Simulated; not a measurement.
**CsOs₃: from a trial structure to a relaxed crystal**

Method: DFT PBE, scalar-relativistic, plane waves, PAW. Cutoff 420 eV, Γ-centred k mesh, Gaussian smearing, no spin polarisation in the final step.

This is the end of a relaxation of cell and atoms.

```
Cs Os
1.0
     5.28521    0.00000    0.00000
     0.00000    5.28521    0.00000
     0.00000    0.00000    5.28521
Cs Os
2 6
Direct
  0.00000 0.00000 0.00000
  0.50000 0.50000 0.50000
  0.00000 0.50000 0.25000
  0.00000 0.50000 0.75000
  0.25000 0.00000 0.50000
  0.75000 0.00000 0.50000
  0.50000 0.75000 0.00000
  0.50000 0.25000 0.00000
```

Formation energies are uncorrected and refer to the elements' standard structures at the same level.

(1) What space group does it have?

(2) How far does it lie from the elements in energy?

(3) Is it a metal?

Answers

(1) Pm-3n (No. 223). Conventional cell: a = 5.285 Å. Cs has 12 Os at 2.95 Å; Os has 2 Os at 2.64 Å, 4 Cs at 2.95 Å and 8 Os at 3.24 Å.

(2) 2.85 eV/atom.

(3) Yes, bands cross the Fermi level on the 8×8×8 mesh.

The final run used a 8×8×8 mesh on its 8-atom cell and 0.10 eV smearing. The k mesh leaves about 4 meV/atom of noise in metals. Spin–orbit coupling is left out. The cell came from a trial start, so CsOs₃ may not exist in this structure.

Cost: 3 runs of about 2.3 core-minutes in all, on Intel Xeon Platinum 8259CL (Skylake/Cascade Lake) (shared hosts).